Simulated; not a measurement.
The system is HgO.

```xyz
2
Lattice="3.3814 0.0000 0.0000 0.0000 3.3814 0.0000 0.0000 0.0000 3.3814" Properties=species:S:1:pos:R:3 pbc="T T T"
Hg    1.6907    1.6907    1.6907
O     0.0000    0.0000    0.0000
```

The cell was built by a generator and needn't be a form met in nature.

| Quantity | Value |
| --- | --- |
| Program | unnamed code |
| Task | relaxation of cell and atoms |
| Functional | revPBE |
| Dispersion | D3(BJ) |
| Potentials or basis | built-in PAW |
| Cutoff | 420 eV (not typed: the program's choice for these potentials) |
| k mesh | 8 × 8 × 8 |
| Occupations | fermi-dirac, width 0.05 eV |
| Spin | no spin polarisation |

At the start: volume 19.33 Å³/atom.

Question: Where does the relaxation end?

Answer: It ends after 8 steps and the volume is 13.38 Å³/atom (-30.8 %); space group Pm-3m (No. 221, to 0.05 Å).

The path:
```
step  energy change (eV)  largest force (eV/Å)  volume (Å³)
   1              0.0000                0.0000        38.66
   2             -0.5331                0.0000        33.28
   3             -0.8993                0.0000        28.42
   4             -0.9348                0.0000        26.57
   5             -0.9353                0.0000        26.86
   6             -0.9287                0.0000        26.86
   7             -0.9291                0.0000        26.77
   8             -0.9288                0.0000        26.77
```

Final structure:
```yaml
crystal:
  lattice:
    - [2.99135, 0.00000, 0.00000]
    - [0.00000, 2.99135, 0.00000]
    - [0.00000, 0.00000, 2.99135]
  atoms:
    - { symbol: Hg, position: [0.50000, 0.50000, 0.50000] }
    - { symbol: O, position: [0.00000, 0.00000, 0.00000] }
```

Caveat: the volume moved by over 15 %; the plane-wave basis is chosen anew once the cell has moved, so the energies of steps on either side of that aren't comparable; the pressure holds a Pulay correction of +0.5 GPa for the finite cutoff; pairwise dispersion overbinds metals, which lowers pressure and volume; the PAW data sets come from PBE, with cores solved anew for the run's functional, which leaves a small shift of forces and pressure.

Time and hardware: the revPBE+D3(BJ) cell relaxation behind this (2 atoms in its input) took 5.6 s of wall time on 2 threads of Arm Neoverse V2, with a peak memory of 0.3 GiB. Launch command: `dft run input.yaml --threads 2 --pin off --max-ram 5632MiB --backend cpu --events-out ev --progress --plain --runs-dir out`. The host was shared, and the program was a development build.
